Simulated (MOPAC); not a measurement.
# How the settings of MOPAC move a run on LiH

Simulated with MOPAC 23.2.5. This is a test of settings. The cell was built from a prototype and was relaxed with r2SCAN in plane waves (unnamed code). Not every such cell is a known phase. All runs are without spin polarisation.

The symmetry is Pm-3m (No. 221, cubic); conventional cell a = 2.502 Å, 7.83 Å³ an atom. Around Li lie 8 H at 2.17 Å; around H lie 8 Li at 2.17 Å.

The base run uses PM7 on a cluster of 128 atoms.

```
PM7 1SCF GRADIENTS AUX(PRECISION=6) THREADS=1
crystal as a cluster of 4x4x4 conventional cells

Li 0.000000 1 0.000000 1 0.000000 1
H 1.250829 1 1.250829 1 1.250829 1
Li 0.000000 1 0.000000 1 2.501659 1
H 1.250829 1 1.250829 1 3.752488 1
Li 0.000000 1 0.000000 1 5.003317 1
H 1.250829 1 1.250829 1 6.254147 1
Li 0.000000 1 0.000000 1 7.504976 1
H 1.250829 1 1.250829 1 8.755805 1
Li 0.000000 1 2.501659 1 0.000000 1
H 1.250829 1 3.752488 1 1.250829 1
Li 0.000000 1 2.501659 1 2.501659 1
H 1.250829 1 3.752488 1 3.752488 1
Li 0.000000 1 2.501659 1 5.003317 1
H 1.250829 1 3.752488 1 6.254147 1
Li 0.000000 1 2.501659 1 7.504976 1
H 1.250829 1 3.752488 1 8.755805 1
Li 0.000000 1 5.003317 1 0.000000 1
H 1.250829 1 6.254147 1 1.250829 1
Li 0.000000 1 5.003317 1 2.501659 1
H 1.250829 1 6.254147 1 3.752488 1
Li 0.000000 1 5.003317 1 5.003317 1
H 1.250829 1 6.254147 1 6.254147 1
Li 0.000000 1 5.003317 1 7.504976 1
[... 91 lines left out ...]
Li 7.504976 1 5.003317 1 2.501659 1
H 8.755805 1 6.254147 1 3.752488 1
Li 7.504976 1 5.003317 1 5.003317 1
H 8.755805 1 6.254147 1 6.254147 1
Li 7.504976 1 5.003317 1 7.504976 1
H 8.755805 1 6.254147 1 8.755805 1
Li 7.504976 1 7.504976 1 0.000000 1
H 8.755805 1 8.755805 1 1.250829 1
Li 7.504976 1 7.504976 1 2.501659 1
H 8.755805 1 8.755805 1 3.752488 1
Li 7.504976 1 7.504976 1 5.003317 1
H 8.755805 1 8.755805 1 6.254147 1
Li 7.504976 1 7.504976 1 7.504976 1
H 8.755805 1 8.755805 1 8.755805 1
Tv 10.006635 1 0.000000 1 0.000000 1
Tv 0.000000 1 10.006635 1 0.000000 1
Tv 0.000000 1 0.000000 1 10.006635 1
```

Command: `mopac run.mop`. It took 2.7 s on 1 thread of Arm Neoverse V2, with other jobs on the host, peak memory 0.032 GiB.

It converged with a gap of 8.79 eV. MOPAC's gap is a Hartree-Fock orbital gap, usually far wider than a measured one, and its energy is the heat of formation.

Each further run moved one setting: method (Hamiltonian); CUTOFP (reach of the lattice sums in Å); CHARGE (charge of the cell); cluster (size of the cluster in conventional cells). Changes are from the base run, which isn't itself converged in every setting; energies of another Hamiltonian, functional, basis or charge aren't compared.

```tsv
setting	how it ended	gap change (eV)	energy change (meV/atom)	time (s)
method = PM3	converged	-2.40	–	3.6
method = RM1	refused	–	–	0.04
CUTOFP = 10	converged	-0.39	70.5	0.84
method = PM6-D3H4	converged	0.40	–	3
CHARGE = 2 (poor on purpose)	refused	–	–	0.04
cluster = 1x1x1 (poor on purpose)	refused	–	–	0.04
```

With method = RM1 nothing was computed: the Hamiltonian has no parameters for an element here. With CHARGE = 2 nothing was computed: the program refuses a charged unit cell. With cluster = 1x1x1 nothing was computed: the program stopped at its input check.

The end of the log, shortened, for method = RM1:

```
    NO.       ATOM           X           Y           Z
  H: (RM1): G.B. ROCHA, R.O. FREIRE, A.M.SIMAS, J.J.P. STEWART, J. COMP. CHEM. 27, 1101 (2006)
 DATA ARE NOT AVAILABLE FOR ELEMENT NO.  3
          SOME ELEMENTS HAVE BEEN SPECIFIED FOR WHICH
          NO PARAMETERS ARE AVAILABLE.  CALCULATION STOPPED.
          Parameters for some elements are missing
           Empirical Formula: H64 Li64  =   128 atoms
 *     Error and normal termination messages reported in this calculation     *
 * Parameters for some elements are missing                                   *
 * JOB ENDED NORMALLY                                                         *
 TOTAL JOB TIME:             0.00 SECONDS
 == MOPAC DONE ==
```
